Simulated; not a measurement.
Computed with DFT PBE, scalar-relativistic, plane waves, PAW. Settings: cutoff 420 eV, Γ-centred meshes spaced at most about 0.3 Å⁻¹, and about 0.25 Å⁻¹ or finer for metals (2π included), Gaussian smearing. No spin polarisation.

All energies are static (0 K, no zero-point motion).

Two relaxed structures of LaTe₄:

A.

Space group R3m:H (No. 160). a = 8.254 Å, b = 8.254 Å, c = 13.037 Å, α = 90.00°, β = 90.00°, γ = 120.00°
```json
{"atom": "La", "site": "3a", "symmetry": "3m", "x": "0.3333", "y": "0.6667", "z": "0.7408"}
{"atom": "Te", "site": "9b", "symmetry": ".m", "x": "0.1496", "y": "0.8504", "z": "0.8923"}
{"atom": "Te", "site": "3a", "symmetry": "3m", "x": "0.3333", "y": "0.6667", "z": "0.9865"}
```

B.

Space group P4mm (No. 99). a = 4.506 Å, b = 4.506 Å, c = 9.227 Å, α = 90.00°, β = 90.00°, γ = 90.00°
```
atom  site  symmetry       x       y       z
  La    1a       4mm  0.0000  0.0000  0.4308
  Te    2c      2mm.  0.5000  0.0000  0.1779
  Te    1b       4mm  0.5000  0.5000  0.6757
  Te    1a       4mm  0.0000  0.0000  0.7583
```

Question: Which is lower in energy, and by how much?

Answer: B is lower, by 29 meV/atom. A has space group R3m (No. 160), 51.3 Å³/atom and no gap on its mesh; B has space group P4mm (No. 99), 37.5 Å³/atom and no gap. Counting Te atoms around La (those within 1.25 times the shortest such distance or 1.15 times the sum of covalent radii; a plus sign parts nearer from farther groups), A has La 7 and B has La 5+4. A holds Te–Te units of three or more atoms (shortest 2.90 Å); in B the shortest Te–Te distance is 3.19 Å, near bonding range too. In A, La has 7 Te at 3.19–3.29 Å; Te on a site of symmetry m is surrounded by 1 Te at 2.90 Å, 2 La at 3.19–3.29 Å and 2 Te at 3.71 Å; Te on a site of symmetry 3m has 3 Te at 2.90 Å and 1 La at 3.20 Å. In B, around La lie 1 Te at 3.02 Å, 4 Te at 3.24 Å and 4 Te at 3.91 Å; Te on a site of symmetry 2mm is surrounded by 4 Te at 3.19 Å and 2 La at 3.24 Å; Te on a site of symmetry 4mm has 4 Te at 3.28 Å; 1 more site not described. Both come from invented guesses.

For metals, differences of a few meV/atom aren't resolved. Weakly bound directions are ill-defined at this level, which has no dispersion term (P4mm), and this can change margins and order among such cells. Spin–orbit coupling, which can matter for Te, is left out. In R3m, P4mm an odd number of electrons in the primitive cell allows no gap without spin; a larger cell or a magnetic state could open one. Cells relaxed within their symmetry can be saddle points.
